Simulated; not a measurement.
Method: DFT PBE, scalar-relativistic, plane waves, PAW. Settings: cutoff 420 eV, Γ-centred meshes spaced at most about 0.3 Å⁻¹, and about 0.25 Å⁻¹ or finer for metals (2π included), Gaussian smearing. No spin polarisation.

Temperature and zero-point effects are left out.

Question: Order these relaxed structures of TaMoW by energy, lowest first, with the energy over the lowest of them.
A.

```
CELL_PARAMETERS angstrom
-2.19535 2.19535 6.13501
2.19535 -2.19535 6.13501
2.19535 2.19535 -6.13501
ATOMIC_POSITIONS crystal
Ta 0.50000 0.00000 0.50000
Ta 0.00000 0.50000 0.50000
Mo 0.75000 0.25000 0.50000
Mo 0.25000 0.75000 0.50000
W 0.63352 0.63352 0.00000
W 0.36648 0.36648 0.00000
```

B.

```
CELL_PARAMETERS angstrom
0.00000 2.29222 6.77252
1.60491 0.00000 6.77252
1.60491 2.29222 0.00000
ATOMIC_POSITIONS crystal
Ta 0.66629 0.66629 0.33371
Mo 0.99756 0.99756 0.00244
W 0.33615 0.33615 0.66385
```

Answer: B (0 meV/atom), A (871 meV/atom). Forms: B Fmm2; A I4/mmm. Counting all near atoms (those within 1.25 times the shortest distance at each site; a plus sign parts nearer from farther groups): B has Ta 8+6, Mo 8+6, W 8+6; A has Ta 4+6, Mo 4+6, W 8. Origin: A, invented; B, reached from a Materials Project cell. The lowest form computed isn't among them: it has space group P3m1 (No. 156), 16.6 Å³/atom and lies 21 meV/atom below the best shown.

These runs have no spin–orbit coupling, which can matter for Ta and W. Cells relaxed within their symmetry can be saddle points. Some structure types and database cells were kept out of the candidates from the start, so a known form may be missing.
